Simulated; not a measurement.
PrTe (zincblende structure)

Computed with an electronic-structure code (plane waves, PAW, 420 eV cutoff): PBEsol, scalar-relativistic, collinear spin, Γ-centred 8×8×8 mesh, 0.05 eV Gaussian smearing; PAW files: the program's generated set soft_2.

```
Pr Te
1.0
     0.00000    3.56856    3.56856
     3.56856    0.00000    3.56856
     3.56856    3.56856    0.00000
Pr Te
1 1
Direct
  0.00000 0.00000 0.00000
  0.25000 0.25000 0.25000
```

The start was a prototype's sites filled with these elements. The Crystallography Open Database lists the compound in space group Fm-3m (rock salt), so this is a trial structure.

Magnetic state: ferromagnetic, site spin moments Pr 2.52 μB.

Q: Which orbitals carry the states at the Fermi level, and how many states are there?

A: Within 0.1 eV of it: Pr 4f 93 % (shares among the projected shells). The Fermi level sits on a steep edge: the density of states is 11.7, 10.9 and 2.0 states/eV per cell at −0.1, 0 and +0.1 eV.

Density of states (tetrahedra, averaged over 0.4 eV; states/eV per cell of 2 atoms; energy in eV from the Fermi level):

```csv
E (eV),DOS
-4.45,0.0
-4.05,1.8
-3.65,3.2
-3.25,6.3
-2.85,3.6
-2.45,0.0
-2.05,0.0
-1.65,0.0
-1.25,0.0
-0.85,0.0
-0.45,1.5
-0.05,7.2
0.35,7.3
0.75,5.8
1.15,5.1
1.55,12.9
1.95,4.2
2.35,6.1
2.75,3.0
3.15,3.6
3.55,3.4
3.95,2.0
```

Without a U the open 4f shell is pinned at the Fermi level, an artefact: in the real crystal it splits into occupied and empty levels away from it, and its large orbital moment is missing here. No spin–orbit coupling, a notable omission for heavy elements. The run wasn't fully tested for a lower electronic state. Site moments are of spin, integrated over atomic spheres. The run holds 0.6 f electrons more on Pr than the trivalent ion has, so it is between trivalent and divalent here. In such compounds it is trivalent as a rule, so this state is likely an artefact, and the extra f charge swells the ion. Only parallel moments were tried, so the real magnetic order may be another.

The state of the open shells isn't shown to be the lowest, and forces and pressures are less sure for it.

Run time: the run behind this (2 atoms in its input, 3 SCF iterations) took 31 s (wall time) on 4 threads of Arm Neoverse N1. The command was `dft run input.yaml --threads 4 --pin off --max-ram 4096MiB --backend cpu --events-out ev --progress --plain --runs-dir out`. The host was shared, so the time is rough. The program was a development build.
